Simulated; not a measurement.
Input

```yaml
crystal:
  lattice:
    - [3.1747185082, 0.0, 0.0]
    - [0.0, 3.1747185082, 0.0]
    - [0.0, 0.0, 3.1747185082]
  atoms:
    - { symbol: Lu, position: [0.0, 0.0, 0.0] }
hamiltonian:
  xc: r2scan
  pseudopotentials:
    kind: paw_fr
    paw:
      Lu: "pseudopotentials/Lu.paw"
basis:
  ecutwfc: 500
  fft_grid_basis: typed
kpoints:
  mp_grid: { grid: [10, 10, 10], shift: [0, 0, 0] }
magnetization:
  noncollinear: true
  spin_orbit: true
scf:
  occupations: { method: fermi_dirac, width: 0.1 }
```

Terminal output

```
Engine: dft, x86_64-unknown-linux-gnu
Pseudopotentials: kind: paw_fr
Pseudopotential: Lu, paw_fr, valence charge 25, recommended cutoff 500 eV (meta_gga) 
Functional definition: r2SCAN
  parameter k0 = 0.174
  parameter k1 = 0.065
  parameter a1 = 4.9479
  exchange = r2scan_x(k0 = k0, k1 = k1, a1 = a1)
  correlation = r2scan_c
non-collinear run that drives no moment, with spin-orbit: no starting moment large enough to seed its density (crystal.atoms[].spin), no starting occupations that ask for one, no magnetisation constraint and no magnetic field, so the semilocal B_xc is pinned to zero
Crystal: 1 atoms, lattice volume = 31.997 Å³
Basis set: ecut = 500 eV, 799 PW (Γ), exchange–correlation on 96×96×96 points (64 copies of the dense FFT grid, shifted against one another)
Bands: 34, of which v1, the nominal top of the filled ones, is band 25 counted from 1 (24 counted from 0)
Symmetry: 48 space group operations + 48 with time reversal
Magnetic group: BNS 221.93 (UNI 1595), of the structure as read, at distance tolerance 3.2e-5 Å
k-points: 56 of 1000
Projection manifold: j_resolved (fully-relativistic pseudo-atomic orbitals)
Non-local potential: Lu, projectors of the file, l = 0: 3, l = 1: 4, l = 2: 4, l = 3: 6
PAW form: soft (Blöchl's): semilocal exchange-correlation on the pseudo side does not see the compensation charge
PAW frozen core: Lu, regenerated for the run's functional (the file was generated under x = pbe(κ = 0.804, μ = 0.2195149727645171), c = pbe(β = 0.06672455060314922))
PAW one-centre angular grid: Lu, 974 points (default); XC on 224 Gauss nodes
Initial density: superposition of atomic densities (chi_scale 0.1, normalization cell)
Initial wavefunctions: pseudopotential atomic-orbital guess
Functional: x = r2scan, c = r2scan; τ floored in thin density (d = 2e-4 eV/Å³)
iter 1 solved again at ethr=4.63e-4 eV; its pass at ethr=3.10e-3 eV (dr2=1.16e-1 eV) is discarded
SCF iter   1: F=—  HF=-14717.936481 eV  |F-HF|=—  |Δ(HF+E_count)|=         —  Δρ=1.51e-2  dr2=1.16e-1  dr2_τ=7.69e-4  dr2_m=0.00e0 (ungated)  ethr=4.63e-4  |M|=0.00e0 ∫|m|=0.00e0 μB  |m|>n=0.0e0 m-floor=0.0e0 τ_xc=0.0e0  β_m=0.30  ⟨swp⟩=1.8  Hψ=6702  notcnv=0
SCF iter   2: F=—  HF=-14717.960157 eV  |F-HF|=—  |Δ(HF+E_count)|=   2.37e-2  Δρ=1.36e-2  dr2=1.04e-1  dr2_τ=4.87e-4  dr2_m=0.00e0 (ungated)  ethr=4.63e-4  |M|=0.00e0 ∫|m|=0.00e0 μB  |m|>n=0.0e0 m-floor=0.0e0 τ_xc=0.0e0  β_m=0.44  ⟨swp⟩=2.4  Hψ=1750  notcnv=0
SCF iter   3: F=—  HF=-14717.959602 eV  |F-HF|=—  |Δ(HF+E_count)|=   5.55e-4  Δρ=6.76e-3  dr2=1.74e-2  dr2_τ=2.63e-4  dr2_m=0.00e0 (ungated)  ethr=4.17e-4  |M|=0.00e0 ∫|m|=0.00e0 μB  |m|>n=0.0e0 m-floor=0.0e0 τ_xc=0.0e0  β_m=0.52  ⟨swp⟩=3.1  Hψ=1794  notcnv=0  defer=78
SCF iter   4: F=—  HF=-14717.959557 eV  |F-HF|=—  |Δ(HF+E_count)|=   4.44e-5  Δρ=1.45e-3  dr2=5.18e-4  dr2_τ=1.97e-5  dr2_m=0.00e0 (ungated)  ethr=6.96e-5  |M|=0.00e0 ∫|m|=0.00e0 μB  |m|>n=0.0e0 m-floor=0.0e0 τ_xc=0.0e0  β_m=0.67  ⟨swp⟩=2.0  Hψ=1696  notcnv=0  defer=82
SCF iter   5: F=—  HF=-14717.959943 eV  |F-HF|=—  |Δ(HF+E_count)|=   3.86e-4  Δρ=5.71e-4  dr2=9.87e-5  dr2_τ=7.89e-7  dr2_m=0.00e0 (ungated)  ethr=2.07e-6  |M|=0.00e0 ∫|m|=0.00e0 μB  |m|>n=0.0e0 m-floor=0.0e0 τ_xc=0.0e0  β_m=0.67  ⟨swp⟩=2.0  Hψ=1615  notcnv=0  defer=82
SCF iter   6: F=—  HF=-14717.959974 eV  |F-HF|=—  |Δ(HF+E_count)|=   3.11e-5  Δρ=1.40e-4  dr2=3.88e-6  dr2_τ=2.49e-8  dr2_m=0.00e0 (ungated)  ethr=3.95e-7  |M|=0.00e0 ∫|m|=0.00e0 μB  |m|>n=0.0e0 m-floor=0.0e0 τ_xc=0.0e0  β_m=0.84  ⟨swp⟩=2.0  Hψ=1505  notcnv=0  defer=82
SCF iter   7: F=-14717.959979 eV  HF=-14717.959979 eV  |F-HF|=5.24e-8  |Δ(HF+E_count)|=   5.40e-6  Δρ=1.68e-5  dr2=4.82e-8  dr2_τ=5.23e-9  dr2_m=0.00e0 (ungated)  ethr=4.00e-10  |M|=0.00e0 ∫|m|=0.00e0 μB  |m|>n=0.0e0 m-floor=0.0e0 τ_xc=0.0e0  ⟨swp⟩=3.4  Hψ=4218  notcnv=0
SCF 1 converged in 7 iterations: F = -14717.959979 eV  dr2 = 4.82e-8
SCF converged after 7 iterations
Magnetization: |M| = 0.0000 μB,  M = (+0.0000, +0.0000, +0.0000) μB
Absolute magnetization: 0.0000 μB (∫|m|)
  site 0: m = (+0.0000, +0.0000, +0.0000) μB, |m| = 0.0000 μB  (R = 1.31 Å)
Free energy (F): -14717.959979 eV
Harris-Foulkes:  -14717.959979 eV  (|F-HF|=5.24e-8)
Internal energy: -14717.902527 eV  (E = F + TS)
E sigma→0 (E₀):  -14717.931253 eV
Entropy (-TS):   -0.057452 eV (-57.452 meV/atom)
Fermi energy:    12.321705 eV
--- Per-component energies (eV) ---
  E_band       = -62.640798
  E_kinetic    = 418.108031
  E_local      = -7088.270022  (includes V_loc(G=0)·N_el)
  E_nonlocal   = 570.455428
  E_hartree    = 2975.114290
  E_xc         = -212.932966
  E_vxc        = -290.233518  (∫ρ·V_xc dr)
  E_paw        = -7359.426210  (= ΣΔE_a)
  E_vpaw       = 361.059581  (= ΣTr[D̂ρ^β])
  E_aug_tail   = 0.000011  (compensation charges beyond the density's cutoff)
  E_vtau       = 16.023049  (kinetic-family band-sum trace: ∫τ·v_τ [+ j·A + Jᵃ·Aᵃ] dr)
  E_ewald      = -4021.624055
  E_core_change = 0.672966  (= ΣΔE_core)
  E_smearing   = -0.057452  (= −TS)
  E_closure    = 0.000000  (closes the sum)
  Σ components = -14717.959979   (vs F -14717.959979, Δ=0.00e0)
```

Command:

```sh
dft run input.yaml --threads 1 --pin off --max-ram 3584MiB --backend cpu --events-out ev --progress --plain --runs-dir out
```

On 1 thread of Intel(R) Xeon(R) Platinum 8259CL CPU @ 2.50GHz (Skylake/Cascade Lake) (shared host) this took about 30 s of wall time and 30 s of CPU time.
